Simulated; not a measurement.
**Two states of CrN**

```yaml
crystal:
  lattice:
    - [2.13652, 2.13652, 0.00000]
    - [-2.13652, 2.13652, 0.00000]
    - [0.00000, 0.00000, 4.27304]
  atoms:
    - { symbol: Cr, position: [0.00000, 0.00000, 0.00000] }
    - { symbol: Cr, position: [0.50000, 0.50000, 0.50000] }
    - { symbol: N, position: [0.00000, 0.00000, 0.50000] }
    - { symbol: N, position: [0.50000, 0.50000, 0.00000] }
```

Single point with r2SCAN, with U_eff = 2.74 eV on Cr d (all-electron-ortho-atomic projectors). Cutoff 500 eV, PAW datasets, 6×6×4 (shifted by 0.5, 0.5, 0 steps) k mesh, fermi-dirac filling (width 0.1 eV).

State A: Cr1 up, Cr2 down (collinear spin). State B: Cr1 up, Cr2 up (collinear spin).

**Question.** Compare the two self-consistent states.

**Answer.** State A is lower by 34.2 meV an atom at zero smearing; in free energy at this smearing B lies +33.0 meV an atom from A.

```json
{"state": "A", "free energy (meV/atom)": "0.0", "largest moment in a small sphere (μB)": "2.54", "net moment (μB/cell)": "0.00", "gap on mesh (eV)": "1.09", "pressure (GPa)": "-13.1", "largest force (eV/Å)": "0.00"}
{"state": "B", "free energy (meV/atom)": "33.0", "largest moment in a small sphere (μB)": "2.65", "net moment (μB/cell)": "6.00", "gap on mesh (eV)": "0.21", "pressure (GPa)": "-9.5", "largest force (eV/Å)": "0.00"}
```

Origin: a known structure type with other elements, at an estimated volume, so it need not be a known compound. Caveats: atoms or cell far from equilibrium; the mesh misses a band edge that the path finds; another magnetic order, which this cell may not hold, can open a gap; the k mesh is coarse if the cell is a metal; the gap is not wide against the smearing.

Of two timed runs behind this (inputs of 4 atoms), the shorter took 28 s of wall time and the longer 31 s, on one thread (processor not recorded). The program was a development build.
